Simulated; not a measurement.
# Is this ZnO structure a true minimum?

The cell was found from a structure generator's guess, not taken from experiment.

Theory: DFT PBE, scalar-relativistic, plane waves, PAW. Cutoff 420 eV; k points 12×12×4 on the computed 8-atom cell (Γ-centred); Gaussian smearing, width 0.02 eV; no spin polarisation.

The cell below (8 atoms, space group P6_3mc (No. 186)) is relaxed within its symmetry.

```xyz
8
Lattice="3.2718 0.0000 0.0000 -1.6359 2.8335 0.0000 0.0000 0.0000 10.6300" Properties=species:S:1:pos:R:3 pbc="T T T"
Zn    1.6359    0.9445    8.9728
Zn    0.0000    1.8890    3.6578
Zn    0.0000    0.0000    6.3175
Zn    0.0000    0.0000    1.0025
O     1.6359    0.9445    6.9724
O     0.0000    1.8890    1.6574
O     0.0000    0.0000    4.3123
O     0.0000    0.0000    9.6273
```

For the test it was strained at random (σ = 1.5 % a component), the atoms were moved at random (σ = 0.15 Å), and all was relaxed again on a coarse 6×6×2 mesh (in the run’s order of axes) with 0.10 eV smearing, with no symmetry imposed.

Q: Does it come back?

A: It returns, within 1 meV/atom of the unmoved cell on that mesh and with the same symmetry when read at 0.1 Å. So it is stable against the distortions that fit this cell and that this random move excites. Modes that don't fit the cell aren't tested.

Wall time of the runs with 8 atoms in the input, where recorded: PBE single point, 0.6 s; PBE cell relaxation (2 runs), 5.2 to 14 s each. They ran on 4 threads of AMD EPYC 9R45 (Zen 5). Launch command: `dft run input.yaml --threads 4 --pin off --max-ram 8192MiB --backend cpu --events-out ev --progress --plain --runs-dir out`. Each time covers all that its run computed. The hosts were shared, and the program was a development build.
